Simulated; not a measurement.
## A decomposition energy, worked out: Ga4AsP3

The calculation used DFT PBE, scalar-relativistic, plane waves, PAW. Settings: cutoff 420 eV, Γ-centred meshes spaced at most about 0.3 Å⁻¹ (2π included), Gaussian smearing. No spin polarisation.

Energies over the elements count from the elements' standard structures at the same level, with no fitted energy shifts. The references include black phosphorus.

These are static total energies at zero pressure. The reference forms of As and P are held partly by dispersion forces, which this level lacks.

A trial structure of Ga4AsP3 (reached from: P and As ordered on wurtzite sites; relaxed: space group P3m1 (No. 156), a = 3.922 Å, c = 12.937 Å) has a formation energy of -0.395 eV/atom. At its composition the lowest mixture among the elements and 5 reference phases computed alike (others may be missing) consists of these:

| phase | source | ΔE_f (eV/atom) |
| --- | --- | --- |
| GaAs (F-43m) | COD | -0.352 |
| GaP (F-43m) | Materials Project | -0.432 |

Question: Write the balanced decomposition and find its energy per atom, per formula unit and per mole of formula units.

Answer: Balancing Ga, As and P gives Ga4AsP3 → GaAs + 3 GaP. The left side holds 8 atoms, and the products take 2/8 (GaAs) and 6/8 (GaP) of them. The mixture therefore lies at 2/8 × (-0.352) + 6/8 × (-0.432) = -0.412 eV/atom. The reaction energy is -0.412 − (-0.395) = -0.017 eV/atom. Times 8 atoms that is -0.136 eV per Ga4AsP3, and times 96.485 it is -13 kJ per mole of Ga4AsP3. Decomposition is downhill, so the trial structure is unstable against this mixture. A margin this small is within the errors of the functional.
